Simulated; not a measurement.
## Relaxation of PdS2 (CdI2-type structure), step by step

Computed with an electronic-structure code (plane waves, PAW, 420 eV cutoff): PBEsol, scalar-relativistic, no spin polarisation, Γ-centred 10×10×6 mesh, 0.05 eV Gaussian smearing; PAW files: the program's generated set soft_2.

This is a trial structure; measured cells of the compound in the Crystallography Open Database are in space group Pbca.

```yaml
crystal:
  lattice:
    - [3.4909320787, 0.0, 0.0]
    - [-1.7454660394, 3.0232358631, 0.0]
    - [0.0, 0.0, 5.631597976]
  atoms:
    - { symbol: Pd, position: [0.0, 0.0, 0.0] }
    - { symbol: S, position: [0.3333333333, 0.6666666667, 0.252] }
    - { symbol: S, position: [0.6666666667, 0.3333333333, 0.748] }
basis:
  ecutwfc: 420
  ecutrho_ratio: 4
kpoints:
  mp_grid: { grid: [10, 10, 6] }
hamiltonian:
  xc: pbesol
scf:
  occupations: { method: gaussian, width: 0.05 }
output:
  forces: true
  stress: true
  eigenvalues: true
relax:
  f_tol: 0.01
  max_steps: 60
  cell: { stress_tol: 0.04 }
```

Launched as:
```sh
dft run input.yaml --threads 4 --pin off --max-ram 4096MiB --backend cpu --events-out ev --progress --plain --runs-dir out
```

Positions (Å) and forces (eV/Å) at the first step:

```xyz
3
Lattice="3.491 0.000 0.000 -1.745 3.023 0.000 0.000 0.000 5.632" Properties=species:S:1:pos:R:3:forces:R:3 pbc="T T T"
Pd    0.000    0.000    0.000    0.000    0.000    0.000
S     0.000    2.015    1.419    0.000    0.000   -1.564
S     1.745    1.008    4.212    0.000    0.000    1.564
```

Question: Where does the relaxation end?

Answer: After 9 further evaluations the energy is 137.6 meV/atom lower and the largest force component 0.003 eV/Å; space group P-3m1.
```xyz
3
Lattice="3.568 0.000 0.000 -1.784 3.090 0.000 0.000 0.000 4.471" Properties=species:S:1:pos:R:3 pbc="T T T"
Pd    0.000    0.000    0.000
S     0.000    2.060    1.206
S     1.784    1.030    3.265
```

The course:

```tsv
step	E − E(end) (meV/atom)	largest force component (eV/Å)	P (GPa)	a (Å)	b (Å)	c (Å)	accepted
1	137.65	1.564	-9.44	3.491	3.491	5.632	yes
2	35.25	0.094	-1.04	3.551	3.551	5.399	yes
3	28.98	0.058	0.20	3.512	3.512	5.250	yes
4	19.73	0.119	1.10	3.504	3.504	4.972	yes
5	7.73	0.148	1.88	3.515	3.515	4.696	yes
6	0.22	0.008	0.70	3.563	3.563	4.422	yes
7	1.23	0.076	-1.69	3.579	3.579	4.540	no
8	-0.34	0.008	0.02	3.566	3.566	4.475	yes
9	-0.35	0.003	0.01	3.568	3.568	4.471	yes
10	0.00	0.003	0.02	3.568	3.568	4.471	yes
```

Late in the path the plane-wave basis is renewed for the changed cell, which shifts energy and pressure at the same geometry (Pulay error), so rows before the renewal hold an offset.

Step 4 in full:

```xyz
3
Lattice="3.504 0.000 0.000 -1.752 3.035 0.000 0.000 0.000 4.972" Properties=species:S:1:pos:R:3:forces:R:3 pbc="T T T"
Pd    0.000    0.000    0.000    0.000    0.000    0.000
S     0.000    2.023    1.235    0.000    0.000    0.119
S     1.752    1.012    3.737    0.000    0.000   -0.119
```

It took roughly 50 core-seconds on a shared host.
